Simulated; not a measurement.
Method: DFT PBE, scalar-relativistic, plane waves, PAW. Settings: cutoff 420 eV, Γ-centred meshes spaced at most about 0.3 Å⁻¹, and about 0.25 Å⁻¹ or finer for metals (2π included), Gaussian smearing. No spin polarisation.

Each guess is relaxed in cell and atoms at zero pressure, on a coarse mesh first where it starts far from rest and then on a converged one. The steps can't lower the symmetry of the start, but it can rise. Energies are static (0 K, no zero-point motion).

Two unrelaxed guesses for Sn2TeS3:

A.

```
Sn Te S
1.0
     3.13489    1.80993    5.22910
    -3.13489    1.80993    5.22910
     0.00000   -3.61986    5.22910
Sn Te S
2 1 3
Cartesian
  0.0000 0.0000 1.9170
  0.0000 0.0000 13.7703
  0.0000 0.0000 7.8437
  -1.5674 -0.9050 5.2291
  1.5674 -0.9050 5.2291
  0.0000 1.8099 5.2291
```

B.

```
Sn Te S
1.0
     6.79534    0.00000    0.00000
    -3.39767    5.88493    0.00000
     0.00000    0.00000    3.98108
Sn Te S
2 1 3
Cartesian
  3.3977 1.9616 1.9905
  0.0000 3.9233 1.9905
  0.0000 0.0000 1.9905
  -1.6988 2.9425 0.0000
  1.6988 2.9425 0.0000
  3.3977 0.0000 0.0000
```

Task: Which guess leads to the lower structure, and by how much?

Result: B ends lower, by 105 meV/atom. A: R-3m at 29.7 Å³/atom → R-3m at 26.3 Å³/atom; B: P6/mmm at 26.5 Å³/atom → P6/mmm at 25.3 Å³/atom. The shortest distance is 2.47 Å (S–S) in the end of A and 2.69 Å (Sn–S) in the end of B. End of A. Conventional cell: a = 4.945 Å, c = 22.353 Å. Sn has 6 S at 3.19 Å and 3 Te at 3.33 Å; Te has 6 Sn at 3.33 Å and 6 S at 3.99 Å; S has 4 S at 2.47 Å, 4 Sn at 3.19 Å and 2 Te at 3.99 Å. End of B. Conventional cell: a = 7.057 Å, c = 3.518 Å. Around Sn lie 6 S at 2.69 Å; around Te lie 2 Te at 3.52 Å and 12 S at 3.94 Å; around S lie 4 Sn at 2.69 Å, 6 S at 3.52–3.53 Å and 4 Te at 3.94 Å.

Ends held by symmetry can be saddle points. Neither end is the lowest form computed: that has space group P-3m1 (No. 164) and lies 172 meV/atom below the better end. Even the lowest of the cells shown lies +0.07 eV/atom against the elements. Spin–orbit coupling, which can matter for Te, is left out. Some candidate types were left out of the draw beforehand, so a known form may be missing.
